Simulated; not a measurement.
The cell below belongs to a search over invented structures; it isn't taken from experiment.

Input and command of a plane-wave DFT calculation:

```yaml
crystal:
  lattice:
    - [5.29200453, 0.0, 0.0]
    - [0.0, 5.29200453, 0.0]
    - [0.0, 0.0, 5.75745847]
  atoms:
    - { symbol: Mn, position: [0.5, 0.5, 0.0], spin: 4.0 }
    - { symbol: Br, position: [0.69866018, 0.69866018, 0.5] }
    - { symbol: Br, position: [0.30133982, 0.30133982, 0.5] }
    - { symbol: Br, position: [0.69866018, 0.30133982, 0.5] }
    - { symbol: Br, position: [0.30133982, 0.69866018, 0.5] }
basis:
  ecutwfc: 420
kpoints:
  mp_grid: { grid: [2, 2, 2] }
hamiltonian:
  xc: pbe
scf:
  occupations: { method: gaussian, width: 0.15 }
  lower_state_search: "off"
output:
  forces: true
  stress: true
  eigenvalues: true
  populations: true
magnetization:
  spin_polarized: true
relax:
  adjacent_minimum: "off"
  f_tol: 0.08
  max_steps: 16
  cell: { stress_tol: 0.8 }
```

```bash
dft run input.yaml --threads 1 --pin off --max-ram 2560MiB --backend cpu --events-out ev --progress --plain --runs-dir out
```

Processor: Arm Neoverse N1, 1 thread, on a host shared with other jobs.

Q: Estimate time, memory and problem size.

A: About 2.1 min, peak memory 0.4 GiB. It solves 29 bands at 6 k points (after reduction by symmetry) with about 3057 plane waves (on the last cell), in 157 SCF iterations over 14 ionic steps.
